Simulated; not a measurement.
**CaFCl: the cell at several levels of theory**

One table from this session's results is given with a row withheld; the runs are named, their logs left out.

Program: an electronic-structure code. PAW datasets, plane waves, zero pressure. Simulation only: spin-unpolarised, and no claim that this is the phase found in nature.

## Starting point

The sheet's in-plane cell has a = 3.158 Å, b = 3.158 Å (γ = 120.0°), and its outermost atoms lie 3.08 Å apart along the normal. Near Ca stand 3 Cl at 2.39 Å and 3 F at 2.39 Å; near F stand 3 Ca at 2.39 Å; near Cl stand 3 Ca at 2.39 Å.

As a file:

```
CELL_PARAMETERS angstrom
3.15768 0.00000 0.00000
-1.57884 2.73463 0.00000
0.00000 0.00000 18.00000
ATOMIC_POSITIONS crystal
Ca 0.33333 0.66667 0.50000
F 0.66667 0.33333 0.58564
Cl 0.66667 0.33333 0.41436
```
Two periodic directions, a and b.

The first run:

input.yaml reads:

```yaml
crystal:
  lattice:
    - [3.15767593, 0.0, 0.0]
    - [-1.578837965, 2.7346275723, 0.0]
    - [0.0, 0.0, 18.0]
  atoms:
    - { symbol: Ca, position: [0.3333333333, 0.6666666667, 0.5] }
    - { symbol: F, position: [0.6666666667, 0.3333333333, 0.5856412544] }
    - { symbol: Cl, position: [0.6666666667, 0.3333333333, 0.4143587456] }
  periodic: [true, true, false]
kpoints:
  mp_grid: { grid: [12, 12, 1] }
hamiltonian:
  xc: pbe
scf:
  occupations: { method: fermi_dirac, width: 0.02 }
relax:
  f_tol: 0.005
  cell: {}
output:
  write_density: true
  write_potential: true
  elf: true
  volumetric_format: npy
```

The run is started by

```
> dft run input.yaml --threads 4 --pin off --max-ram 5529MiB --backend cpu --events-out ev --progress --plain --runs-dir out
```

Steps of the session up to this table: Relaxation with PBE; Relaxation with r2SCAN; Relaxation with PBEsol; Relaxing with LDA; Relaxation with HSE06.

One table of the session follows, with a row left open; its other results are not shown here.

| level | a (Å) | area (Å²/atom) |
| --- | --- | --- |
| PBE | 3.664 | 3.875 |
| r2SCAN | ? | ? |
| PBEsol | 3.600 | 3.742 |
| LDA | 3.536 | 3.610 |
| HSE06 | 3.649 | 3.843 |

Estimate the missing values for r2SCAN.

**Answer.** a (Å): 3.631; area (Å²/atom): 3.807. In the column «a (Å)» it lies between PBEsol (3.600) and HSE06 (3.649).

From the start to the first minimum the area moved by +34.6 %. LDA gives the smallest cell and PBE the largest; they differ by 7.4 % in area, a mean of 3.6 % in length. The meshes differ: PBE 12×12×1, r2SCAN 12×12×1, PBEsol 12×12×1, LDA 12×12×1, HSE06 6×6×1.

Limits of these values: Warnings in the runs' records: xc potential rough in thin density, slab cell height set.

Wall times with 3 atoms in the input: LDA relaxation, 9.3 s; PBEsol relaxation, 11 s; r2SCAN relaxation, 16 s; PBE relaxation, 20 s; HSE06 relaxation, 3 min. They ran on 4 threads of AMD EPYC 9R45 (Zen 5). The times give a sense of scale, and aren't a controlled comparison. The hosts were shared, so the times are rough. The program was a development build.
